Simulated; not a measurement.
MgS as a honeycomb monolayer, relaxed with r2SCAN: 7 runs in a plane-wave code, each a construction of maximally localised Wannier functions. The sheet's in-plane cell has a = 4.077 Å, b = 4.077 Å (γ = 120.0°), and its outermost atoms lie 0.00 Å apart along the normal. Mg has 3 S at 2.35 Å; S has 3 Mg at 2.35 Å. (Calculated; non-magnetic; the phase may be known or hypothetical.)

```
CELL_PARAMETERS angstrom
4.07691 0.00000 0.00000
-2.03845 3.53071 0.00000
0.00000 0.00000 24.60000
ATOMIC_POSITIONS crystal
Mg 0.33333 0.66667 0.33334
S 0.66667 0.33333 0.33333
```
Periodic in the plane only; c spans the vacuum.

Windows count from the top of the filled bands; a dash means that no such window was set (without an outer window there is no disentanglement). Rows marked drawn have settings drawn at random (some not listed).

| functional | SCF mesh | trial orbitals | functions | mesh | window (eV) | frozen (eV) | settings | Ω total (Å²) | Ω invariant (Å²) | largest spread (Å²) | least projectability | interpolation miss of the model's filled bands (eV, to the nearest computed level) |
| --- | --- | --- | --- | --- | --- | --- | --- | --- | --- | --- | --- | --- |
| PBE | 6×6×1 | S s, S p | 4 | 6×6×1 | – | – | chosen | 5.50 | 4.61 | 1.56 | 0.94 | 0.007 |
| PBE | 6×6×1 | S p | 3 | 6×6×1 | – | – | chosen | 5.62 | 5.58 | 1.87 | 0.94 | 0.007 |
| r2SCAN | 6×6×1 | S s, S p | 4 | 6×6×1 | – | – | chosen | 5.39 | 4.48 | 1.53 | 0.95 | 0.005 |
| r2SCAN | 6×6×1 | S p | 3 | 6×6×1 | – | – | chosen | 5.49 | 5.46 | 1.85 | 0.95 | 0.005 |
| PBE+SOC | 6×6×1 | S s, S p | 8 | 6×6×1 | – | – | chosen | 11.00 | 9.21 | 1.56 | 0.94 | – |
| PBE | 6×6×1 | S p | 3 | 4×4×1 | – | – | drawn | 5.39 | 5.34 | 1.84 | 0.94 | 0.040 |
| PBE | 6×6×1 | Mg s, S p | 4 | 6×6×1 | -10.1 to +12.6 | – | drawn | 7.30 | 7.25 | 3.00 | 0.43 | 0.674 |

Only the levels marked +SOC include spin-orbit coupling.

Cost: 7 timed runs behind this (inputs of 2 atoms) needed 9 to 30 s of wall time each (median 13 s), on one NVIDIA H100 GPU, with 2 threads of AMD EPYC 7R13 (Zen 3). The hosts were shared, so the times are rough. The program was a development build.
